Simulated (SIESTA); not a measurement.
Crystal: CuO.

```xyz
4
Lattice="3.1755 0.0000 0.0000 0.0000 3.1755 0.0000 0.0000 0.0000 4.6495" Properties=species:S:1:pos:R:3 pbc="T T T"
Cu    0.0000    0.0000    0.0000
Cu    1.5877    1.5877    0.0000
O     1.5877    0.0000    1.2414
O     0.0000    1.5877    3.4081
```

The cell was built by a generator and needn't be a form met in nature.

| Item | Value |
| --- | --- |
| Program | SIESTA 5.4.2 |
| Task | single point |
| Functional | PBE |
| Potentials or basis | PseudoDojo 0.4 standard (PBE files) |
| Basis | DZP (energy shift 0.003 Ry; two zetas on semicore shells) |
| Grid cutoff | 800 Ry |
| Energy shift | 0.003 Ry |
| k mesh | 8 × 8 × 6 |
| Occupations | fermi-dirac, width 0.05 eV |
| Spin | no spin polarisation |

On this cell: pressure 19.0 GPa; largest force 0.528 eV/Å; band gap on the k mesh none (metal or under the smearing width).

The same run follows on a disturbed copy (atoms moved at random, drawn with an rms of 0.05 Å):

```xyz
4
Lattice="3.1755 0.0000 0.0000 0.0000 3.1755 0.0000 0.0000 0.0000 4.6495" Properties=species:S:1:pos:R:3 pbc="T T T"
Cu   -0.0062    0.0030   -0.0212
Cu    1.5866    1.6110    0.0083
O     1.6052   -0.0124    1.2444
O    -0.0069    1.5888    3.3708
```

Task: What changes?

Result: The energy (extrapolated to zero smearing) moves by +7.6 meV/atom; pressure 17.4 GPa; largest force 0.826 eV/Å; band gap on the k mesh none (metal or under the smearing width).

Forces on the atoms (eV/Å):
```
Cu   0.122  0.219 -0.247
Cu  -0.064 -0.367  0.065
O   -0.071  0.125 -0.643
O    0.011  0.025  0.825
```

Stress tensor (GPa, compression positive):
```
 31.30   0.03  -0.32
  0.03  31.27   0.40
 -0.32   0.40 -10.46
```

Caveats: short orbitals over semicore shells can move pressures by several GPa; the basis of atomic orbitals isn't converged, which shifts pressures, moduli and gaps; the run has no spin polarisation; semilocal functionals often make such compounds metallic where correlation or magnetic order opens a gap, which also shifts bond lengths; so large a pressure means that the cell lies far from this level's equilibrium, or that cutoff or potentials fall short (some runs).

Run times: of two timed runs behind this (PBE single point; inputs of 4 atoms), the shorter needed 55 s of wall time and the longer 62 s, on one thread of Intel Xeon Platinum 8488C (Sapphire Rapids). Launch command of the longer: `siesta < CuO.fdf > CuO.out 2>&1`. The hosts were shared, so the times are rough.
